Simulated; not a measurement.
Hf11Si13: short dynamics, then relaxation

A packing of 24 atoms, thrown in at random and pushed apart as soft spheres with like charges further apart (11 Hf, 13 Si) went through Langevin stages in a fixed cell of 20.04 Å³/atom, at one k point, without spin and with a Fermi–Dirac width of kT (0.05 eV at least). The calculation used DFT PBE, scalar-relativistic, plane waves, PAW.

| thermostat (K) | duration (fs) | friction (1/fs) | cutoff (eV) | mean T (K) | mean P (GPa) | mean square displacement (Å²) |
| --- | --- | --- | --- | --- | --- | --- |
| 2990 | 72 | 0.030 | 320 | 2924 | 3.6 | 0.27 |
| 2990 | 156 | 0.030 | 420 | 3098 | 3.5 | 0.50 |
| 2150 | 117 | 0.030 | 420 | 2136 | 0.4 | 0.24 |
| 1200 | 138 | 0.030 | 420 | 1076 | -2.9 | 0.14 |
| 300 | 198 | 0.030 | 420 | 351 | -7.7 | 0.13 |

Means run over the second half of a stage; pressure includes the kinetic part; displacements count from the stage's start, the atoms' common shift taken off. In so short a run the atoms moved about a bond length or less in the hot stages, so this is an annealed packing, not a quenched equilibrium liquid.

Cell and atoms were then relaxed on coarser meshes and computed once more: Plane waves to 420 eV, a k mesh through Γ of 3×3×4 on the computed 24-atom cell and Gaussian smearing (0.10 eV); no spin polarisation.

Question: What structure is left?

Answer: One draw of many: 18.67 Å³/atom with no gap on the mesh, 0.33 eV/atom below the elements' standard states (static lattices, no corrections for gases) (a random packing after short dynamics, relaxed).

Counting as bonded all pairs within 1.2 times the summed covalent radii:

```json
{"atom → neighbour": "Hf → Hf", "mean count": "7.09", "mean length (Å)": "3.44", "spread (Å)": "0.28"}
{"atom → neighbour": "Hf → Si", "mean count": "6.54", "mean length (Å)": "2.79", "spread (Å)": "0.14"}
{"atom → neighbour": "Si → Hf", "mean count": "5.54", "mean length (Å)": "2.79", "spread (Å)": "0.14"}
{"atom → neighbour": "Si → Si", "mean count": "1.85", "mean length (Å)": "2.52", "spread (Å)": "0.08"}
```

Angles between all pairs of such bonds at an atom (mean ± spread): 96 ± 35° at Hf, 98 ± 31° at Si.

```yaml
crystal:
  lattice:
    - [7.11997, -0.42329, 0.55702]
    - [-0.43893, 7.67175, 0.48305]
    - [0.53790, 0.47348, 8.30621]
  atoms:
    - { symbol: Si, position: [0.47393, 0.99137, 0.70808] }
    - { symbol: Si, position: [0.92235, 0.40537, 0.18753] }
    - { symbol: Si, position: [0.76611, 0.91839, 0.58239] }
    - { symbol: Si, position: [0.17330, 0.58500, 0.59692] }
    - { symbol: Si, position: [0.68052, 0.04537, 0.12191] }
    - { symbol: Si, position: [0.81476, 0.63526, 0.77735] }
    - { symbol: Si, position: [0.69423, 0.35699, 0.70729] }
    - { symbol: Si, position: [0.35903, 0.17154, 0.26789] }
    - { symbol: Si, position: [0.22124, 0.31389, 0.02509] }
    - { symbol: Si, position: [0.55679, 0.72413, 0.11098] }
    - { symbol: Si, position: [0.96323, 0.21453, 0.57983] }
    - { symbol: Si, position: [0.99983, 0.08288, 0.94666] }
    - { symbol: Si, position: [0.51028, 0.53176, 0.50998] }
    - { symbol: Hf, position: [0.45592, 0.86133, 0.41055] }
    - { symbol: Hf, position: [0.29454, 0.27269, 0.70960] }
    - { symbol: Hf, position: [0.94061, 0.73506, 0.05198] }
    - { symbol: Hf, position: [0.98917, 0.05458, 0.28863] }
    - { symbol: Hf, position: [0.26659, 0.50176, 0.27956] }
    - { symbol: Hf, position: [0.09807, 0.89723, 0.69939] }
    - { symbol: Hf, position: [0.88369, 0.64034, 0.43105] }
    - { symbol: Hf, position: [0.32901, 0.96512, 0.02689] }
    - { symbol: Hf, position: [0.64854, 0.24068, 0.42111] }
    - { symbol: Hf, position: [0.38370, 0.63725, 0.83523] }
    - { symbol: Hf, position: [0.61548, 0.39180, 0.02171] }
```

The final mesh leaves forces up to 0.20 eV/Å and stresses up to 0.2 GPa: the relaxation ran on a coarser mesh, so the cell's shape, its bonds and its energy belong partly to that mesh.

The relaxation stopped before its thresholds.

The k mesh is coarse. Spin-orbit coupling is left out, which matters for the bands of heavy elements.

Cost: 6 runs of about 80 core-minutes in all (earlier runs that led there not counted), on Arm Neoverse V1 (shared hosts).